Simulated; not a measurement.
Wanted: the native input for a run.

| Quantity | Value |
| --- | --- |
| Task | single point |
| Functional | PBEsol0 |
| Potentials or basis | built-in PAW |
| Cutoff | 420 eV (not typed: the program's choice for these potentials) |
| k mesh | 5 × 5 × 5 |
| Occupations | fermi-dirac, width 0.05 eV |
| Spin | no spin polarisation |

Crystal: SiC.

```
CELL_PARAMETERS angstrom
0.00000 2.41751 2.41751
2.41751 0.00000 2.41751
2.41751 2.41751 0.00000
ATOMIC_POSITIONS crystal
Si 0.00000 0.00000 0.00000
C 0.50000 0.50000 0.50000
```

The cell was built by a generator and needn't be a form met in nature.

One way to write it, as run:

input

```
crystal:
  lattice:
    - [0.0, 2.41751191, 2.41751191]
    - [2.41751191, 0.0, 2.41751191]
    - [2.41751191, 2.41751191, 0.0]
  atoms:
    - { symbol: Si, position: [0.0, 0.0, 0.0] }
    - { symbol: C, position: [0.5, 0.5, 0.5] }
hamiltonian:
  xc: { exchange: pbesol, correlation: pbesol, exx: { coeff: 0.25 } }
  pseudopotentials: { kind: paw }
kpoints:
  mp_grid: { grid: [5, 5, 5] }
scf:
  occupations: { method: fermi_dirac, width: 0.05 }
output:
  forces: true
  stress: true
  eigenvalues: true
  write_density: true
  write_potential: true
  elf: true
  volumetric_format: npy
```

Results of the run:

* Pressure: -46.9 GPa
* Band gap on the k mesh: none (metal or under the smearing width)

Caveat: the k mesh is coarse (spacing up to 0.45 Å⁻¹), so the values aren't converged, least of all with exact exchange; the pressure on the cell as given is tens of GPa; the PAW data sets come from PBE, with cores solved anew for the run's functional, which leaves a small shift of forces and pressure; the thresholds are loose for stress.

Run time: 10 s on 1 × NVIDIA H100 80GB HBM3 with 2 threads of AMD EPYC 7R13 Processor (Zen 3) (shared host), peak memory 1.5 GiB.
